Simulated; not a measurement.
Molecular dynamics on a 1×1×1 supercell (4 atoms) of MgCdSe2 (ordering on zincblende), relaxed with r2SCAN. Forces come from r2SCAN in a PAW code: a Langevin thermostat at fixed volume, 800 K, steps of 2 fs. Classical nuclei, no spin polarisation; a few dozen steps show the first response, not equilibrium. The structure comes from a prototype and may be hypothetical.

```yaml
crystal:
  lattice:
    - [2.1376581524, 1.2341775097, 6.9627500427]
    - [-2.1376581524, 1.2341775097, 6.9627500427]
    - [0.0, -2.4683550195, 6.9627500427]
  atoms:
    - { symbol: Mg, position: [1.001066185, 0.001066185, 0.001066185] }
    - { symbol: Cd, position: [0.4990980085, 0.4990980085, 0.4990980085] }
    - { symbol: Se, position: [0.372030114, 0.372030114, 0.372030114] }
    - { symbol: Se, position: [0.8778056925, 0.8778056925, 0.8778056925] }
kpoints:
  mp_grid: { grid: [4, 4, 4] }
hamiltonian:
  xc: r2scan
scf:
  occupations: { method: fermi_dirac, width: 0.069 }
md:
  ensemble: nvt_langevin
  temperature: 800
  timestep: 2.0
  n_steps: 20
  initial_velocities: maxwell_boltzmann
  seed: 5593
```

Command: `dft run input.yaml --threads 4 --pin off --max-ram 3686MiB --backend cpu --events-out ev --progress --plain --runs-dir out`.

**Question.** What wall time did it need on 4 threads of Arm Neoverse V2 (shared host), and what peak of host memory did it reach?

**Answer.** About 2.3 min, with a peak of 0.74 GiB.

```
step  t (fs)  T (K)  free energy F from step 0 (meV/atom)  kinetic energy (meV/atom)  largest force (eV/Å)
   0       0    600                                   0.0                       77.6                  0.02
   1       2    602                                   0.5                       77.8                  0.14
   2       4    559                                   2.2                       72.2                  0.29
   3       6    395                                   4.8                       51.1                  0.45
   4       8    281                                   7.8                       36.4                  0.59
   5      10    279                                  11.1                       36.1                  0.72
   6      12    283                                  14.6                       36.6                  0.84
   7      14    176                                  18.0                       22.8                  0.95
   8      16    135                                  20.4                       17.5                  1.01
   9      18    107                                  22.6                       13.8                  1.07
  10      20     93                                  24.9                       12.0                  1.13
  11      22     98                                  26.9                       12.6                  1.18
  12      24    138                                  28.1                       17.9                  1.20
  13      26    259                                  28.9                       33.5                  1.21
  14      28    284                                  29.4                       36.7                  1.20
  15      30    309                                  29.2                       40.0                  1.16
  16      32    389                                  29.2                       50.3                  1.12
  17      34    386                                  30.3                       49.9                  1.10
  18      36    401                                  31.6                       51.8                  1.08
  19      38    369                                  32.7                       47.8                  1.06
  20      40    427                                  33.8                       55.2                  1.06
```

The temperature starts at 600 K, is lowest at step 10 (93 K, 20 fs) and ends at 427 K. The thermostat hasn't had time to restore it. The atoms start on their lattice sites with kinetic energy alone, so much of it first passes into potential energy. The first value is 3/4 of the setting, since velocities are drawn without the motion of the centre of mass and T is counted over all atoms. By the last step the atoms have moved 0.09 Å in the root mean square, the drift of the whole cell taken out, 0.12 Å at most.

Positions (Å) and forces (eV/Å) at step 20:
```
Mg   2.141   1.119   6.961     0.058   0.646   0.250
Cd   0.040  -0.028  10.428    -0.204   0.137  -0.239
Se   0.012   0.032   7.655    -0.065  -0.669   0.824
Se  -0.005   0.001  18.405     0.210  -0.114  -0.834
```
